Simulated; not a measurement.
Structure search for Zr2Br3Cl

Computed with an electronic-structure code, DFT PBE, scalar-relativistic, plane waves, PAW. All cells share a 420 eV cutoff and Γ-centred k meshes spaced at most about 0.3 Å⁻¹ (about 0.25 or finer for metals, 2π included). Spin is collinear in cells that carry moments; the others ran without spin or lost their moments.

Energies over the elements count from the elements' standard structures at the same level (Cl₂ as a molecule), with no fitted energy shifts. The references include crystalline Br.

Temperature and zero-point effects are left out. The comparison covers the computed candidates alone. No dispersion correction is applied, so the spacing and binding between layers, chains or molecules are poorly described (R-3m), and this can change margins and order among such cells. The reference form of Br is held partly by dispersion forces, which this level lacks. Another magnetic order may lie lower.

Invented guesses were relaxed alike, and ends that match in structure, energy and magnetic state were merged. ΔE counts from the first row. Coordination counts Br or Cl atoms around Zr (for each partner element, those within 1.25 times its shortest distance or 1.15 times the sum of covalent radii, where it is the nearest in units of that sum or under 1.3; a plus sign parts groups by distance over the sum of covalent radii; a slash parts the counts of unlike sites). The ends were matched against large subsets of the Crystallography Open Database and the Materials Project, so a missing match doesn't prove that a structure is unreported.

```csv
#,reached from,type and space group,atoms,Å³/atom,coordination,ΔE (meV/atom),gap on mesh (eV),moments,in databases
1,random cell,P-6m2 (No. 187),6,28.6,Zr 5/3+6,0,0.00,"parallel, 0.8 μB",no match
2,Hf2Sb3Pd type (P-4m2),P-4m2 (No. 115),6,26.4,Zr 5,43,0.00,"parallel, 1.1 μB",no match
3,NdB2Rh3 type (P6/mmm),P6/mmm (No. 191),6,25.9,Zr 6,166,0.00,"parallel, 0.9 μB",no match
4,LaAl2Ag3 type (Cmmm),Cmmm (No. 65),6,25.6,Zr 6,219,0.00,none,no match
5,Li2ZnCu3 type (R-3m),R-3m (No. 166),6,33.0,Zr 6,900,0.00,none,no match
```

The lowest: Space group P-6m2 (No. 187), hexagonal, a = 4.566 Å, c = 9.517 Å. Around Zr on its first site lie 3 Cl at 2.64 Å and 6 Br at 3.35 Å; Zr on its second site has 5 Br at 2.64–2.70 Å; Br on a site of symmetry 3m has 1 Zr at 2.70 Å, 3 Zr at 3.35 Å and 3 Cl at 3.35 Å; Br on a site of symmetry -6m2 is surrounded by 3 Zr at 2.64 Å; around Cl lie 3 Zr at 2.64 Å and 6 Br at 3.35 Å. Its energy over the elements is −0.67 eV/atom. A negative formation energy is needed for stability but isn't enough: competing phases decide. An observed structure of this formula, if there is one, may be missing.

```cif
data_structure
_symmetry_space_group_name_H-M 'P-6m2'
_symmetry_Int_Tables_number 187
_cell_length_a 4.5660
_cell_length_b 4.5660
_cell_length_c 9.5170
_cell_angle_alpha 90.000
_cell_angle_beta 90.000
_cell_angle_gamma 120.000
_cell_volume 171.83
loop_
_atom_site_label
_atom_site_type_symbol
_atom_site_symmetry_multiplicity
_atom_site_Wyckoff_symbol
_atom_site_fract_x
_atom_site_fract_y
_atom_site_fract_z
_atom_site_occupancy
Zr1 Zr 1 c 0.33333 0.66667 0.00000 1
Zr2 Zr 1 f 0.66667 0.33333 0.50000 1
Br1 Br 2 i 0.66667 0.33333 0.78343 1
Br2 Br 1 d 0.33333 0.66667 0.50000 1
Cl1 Cl 1 a 0.00000 0.00000 0.00000 1
```

The second: Space group P-4m2 (No. 115), tetragonal, a = 4.844 Å, c = 6.757 Å. Zr is surrounded by 1 Br at 2.64 Å, 2 Br at 2.80 Å and 2 Cl at 2.80 Å; around Br on a site of symmetry 2mm lie 1 Zr at 2.64 Å, 2 Cl at 3.64 Å, 6 Br at 3.64–3.67 Å and 4 Zr at 3.67 Å; Br on a site of symmetry -4m2 is surrounded by 4 Zr at 2.80 Å, 4 Cl at 3.43 Å and 4 Br at 3.64 Å; Cl is surrounded by 4 Zr at 2.80 Å, 4 Br at 3.43 Å and 4 Br at 3.64 Å. Counting Br or Cl atoms around Zr, the first has Zr 5/3+6 and the second has Zr 5. Cells relaxed within their symmetry can be saddle points.

```
Zr Br Cl
1.0
     4.84412    0.00000    0.00000
     0.00000    4.84412    0.00000
     0.00000    0.00000    6.75702
Zr Br Cl
2 3 1
Direct
  0.50000 0.00000 0.79303
  0.00000 0.50000 0.20697
  0.50000 0.00000 0.40292
  0.00000 0.50000 0.59708
  0.00000 0.00000 0.00000
  0.50000 0.50000 0.00000
```

Some types were kept out of the candidates beforehand, so the set may lack a known form.
